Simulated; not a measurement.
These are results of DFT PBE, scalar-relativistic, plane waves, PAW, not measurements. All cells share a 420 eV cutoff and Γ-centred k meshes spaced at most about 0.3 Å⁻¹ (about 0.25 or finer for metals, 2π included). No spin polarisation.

All energies are static (0 K, no zero-point motion).

Question: Order these relaxed structures of Mg₂BeS₅ by energy, lowest first, with the energy over the lowest of them.
A.

```cif
data_structure
_symmetry_space_group_name_H-M 'Fmm2'
_symmetry_Int_Tables_number 42
_cell_length_a 4.9949
_cell_length_b 22.1858
_cell_length_c 5.0631
_cell_angle_alpha 90.000
_cell_angle_beta 90.000
_cell_angle_gamma 90.000
_cell_volume 561.07
loop_
_atom_site_label
_atom_site_type_symbol
_atom_site_symmetry_multiplicity
_atom_site_Wyckoff_symbol
_atom_site_fract_x
_atom_site_fract_y
_atom_site_fract_z
_atom_site_occupancy
Mg1 Mg 8 c 0.00000 0.11340 0.89649 1
Be1 Be 4 a 0.50000 0.00000 0.97146 1
S1 S 4 a 0.50000 0.00000 0.37870 1
S2 S 8 c 0.00000 0.40011 0.89487 1
S3 S 8 b 0.25000 0.25000 0.39252 1
```

B.

```cif
data_structure
_symmetry_space_group_name_H-M 'P1'
_symmetry_Int_Tables_number 1
_cell_length_a 3.6233
_cell_length_b 3.7623
_cell_length_c 11.0288
_cell_angle_alpha 90.125
_cell_angle_beta 98.589
_cell_angle_gamma 90.388
_cell_volume 148.66
loop_
_atom_site_label
_atom_site_type_symbol
_atom_site_symmetry_multiplicity
_atom_site_Wyckoff_symbol
_atom_site_fract_x
_atom_site_fract_y
_atom_site_fract_z
_atom_site_occupancy
Mg1 Mg 1 a 0.93561 0.98210 0.22350 1
Mg2 Mg 1 a 0.74372 0.93834 0.77629 1
Be1 Be 1 a 0.34115 0.59540 0.99579 1
S1 S 1 a 0.84496 0.88629 0.00125 1
S2 S 1 a 0.25415 0.42466 0.79810 1
S3 S 1 a 0.64087 0.81743 0.53293 1
S4 S 1 a 0.42894 0.46891 0.20480 1
S5 S 1 a 0.02854 0.10481 0.46734 1
```

C.

```cif
data_structure
_symmetry_space_group_name_H-M 'Cmcm'
_symmetry_Int_Tables_number 63
_cell_length_a 4.8756
_cell_length_b 14.9623
_cell_length_c 11.7249
_cell_angle_alpha 90.000
_cell_angle_beta 90.000
_cell_angle_gamma 90.000
_cell_volume 855.33
loop_
_atom_site_label
_atom_site_type_symbol
_atom_site_symmetry_multiplicity
_atom_site_Wyckoff_symbol
_atom_site_fract_x
_atom_site_fract_y
_atom_site_fract_z
_atom_site_occupancy
Mg1 Mg 8 f 0.50000 0.27458 0.59478 1
Be1 Be 4 c 0.00000 0.23527 0.75000 1
S1 S 8 f 0.50000 0.44145 0.66739 1
S2 S 8 f 0.00000 0.30369 0.90255 1
S3 S 4 c 0.50000 0.17109 0.75000 1
```

D.

```cif
data_structure
_symmetry_space_group_name_H-M 'P3m1'
_symmetry_Int_Tables_number 156
_cell_length_a 3.8175
_cell_length_b 3.8175
_cell_length_c 12.4837
_cell_angle_alpha 90.000
_cell_angle_beta 90.000
_cell_angle_gamma 120.000
_cell_volume 157.55
loop_
_atom_site_label
_atom_site_type_symbol
_atom_site_symmetry_multiplicity
_atom_site_Wyckoff_symbol
_atom_site_fract_x
_atom_site_fract_y
_atom_site_fract_z
_atom_site_occupancy
Mg1 Mg 1 a 0.00000 0.00000 0.15026 1
Mg2 Mg 1 b 0.33333 0.66667 0.51687 1
Be1 Be 1 a 0.00000 0.00000 0.93001 1
S1 S 1 a 0.00000 0.00000 0.61503 1
S2 S 1 a 0.00000 0.00000 0.77744 1
S3 S 1 b 0.33333 0.66667 0.00328 1
S4 S 1 c 0.66667 0.33333 0.24059 1
S5 S 1 c 0.66667 0.33333 0.41153 1
```

E.

```cif
data_structure
_symmetry_space_group_name_H-M 'I4/mmm'
_symmetry_Int_Tables_number 139
_cell_length_a 4.9086
_cell_length_b 4.9086
_cell_length_c 11.2882
_cell_angle_alpha 90.000
_cell_angle_beta 90.000
_cell_angle_gamma 90.000
_cell_volume 271.98
loop_
_atom_site_label
_atom_site_type_symbol
_atom_site_symmetry_multiplicity
_atom_site_Wyckoff_symbol
_atom_site_fract_x
_atom_site_fract_y
_atom_site_fract_z
_atom_site_occupancy
Mg1 Mg 4 d 0.00000 0.50000 0.25000 1
Be1 Be 2 b 0.50000 0.50000 0.00000 1
S1 S 4 e 0.50000 0.50000 0.19596 1
S2 S 4 c 0.00000 0.50000 0.00000 1
S3 S 2 a 0.00000 0.00000 0.00000 1
```

Answer: B (0 meV/atom), E (69 meV/atom), A (112 meV/atom), C (145 meV/atom), D (169 meV/atom). Forms: B P1; E I4/mmm; A Fmm2; C Cmcm; D P3m1. Counting S atoms around Be and Mg (those within 1.25 times the shortest such distance or 1.15 times the sum of covalent radii, 1.27 where that leaves under three; a plus sign parts nearer from farther groups; a slash parts the counts of unlike sites): B has Mg 6, Be 4; E has Mg 4+2, Be 2+4; A has Mg 5, Be 1+2+2; C has Mg 5, Be 2; D has Mg 3+3/6, Be 1+3. B holds S–S pairs (shortest 1.99 Å); C holds S–S pairs (shortest 1.94 Å); D holds S–S pairs (shortest 2.03 Å) (bonds between like non-metal atoms; other contacts aren't counted). Origin: A, C, D and E, invented; B, invented, then shaken at random and relaxed again.

The k mesh leaves some 4 meV/atom of noise in the energy of each metallic cell. Weakly bound directions are ill-defined at this level, which has no dispersion term (Fmm2, Cmcm), and this can change margins and order among such cells. Cells relaxed within their symmetry can be saddle points. Some types were kept out of the candidates beforehand, so the set may lack a known form.
